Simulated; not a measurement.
Method: DFT PBE, scalar-relativistic, plane waves, PAW. Settings: cutoff 420 eV, Γ-centred meshes spaced at most about 0.3 Å⁻¹, and about 0.25 Å⁻¹ or finer for metals (2π included), Gaussian smearing. No cell keeps a magnetic moment.

Temperature and zero-point effects are left out.

Question: Order these relaxed structures of Ti₄NO₃ by energy, lowest first, with the energy over the lowest of them.
A.

```xyz
8
Lattice="2.8495 0.0000 0.0000 -1.4248 2.4677 0.0000 0.0000 0.0000 11.1512" Properties=species:S:1:pos:R:3 pbc="T T T"
Ti    1.4248    0.8226    6.9842
Ti    1.4248    0.8226    4.1670
Ti    1.4248    0.8226    9.8240
Ti    1.4248    0.8226    1.3273
N     0.0000    0.0000    0.0000
O     0.0000    0.0000    8.3674
O     0.0000    0.0000    2.7838
O     0.0000    0.0000    5.5756
```

B.

```xyz
8
Lattice="4.2718 0.0000 0.0000 0.0000 4.2718 0.0000 0.0000 0.0000 4.2718" Properties=species:S:1:pos:R:3 pbc="T T T"
Ti    2.1359    0.0000    0.0000
Ti    0.0000    0.0000    2.1359
Ti    0.0000    2.1359    0.0000
Ti    2.1359    2.1359    2.1359
N     0.0000    0.0000    0.0000
O     0.0000    2.1359    2.1359
O     2.1359    2.1359    0.0000
O     2.1359    0.0000    2.1359
```

Answer: A (0 meV/atom), B (50 meV/atom). Forms: A P-6m2; B Pm-3m. Counting N or O atoms around Ti (for each partner element, those within 1.25 times its shortest distance or 1.15 times the sum of covalent radii, where it is the nearest in units of that sum or under 1.3): A has Ti 6; B has Ti 6. Both come from invented guesses.

Cells relaxed within their symmetry can be saddle points. Some structure types and database cells were kept out of the candidates from the start, so a known form may be missing.
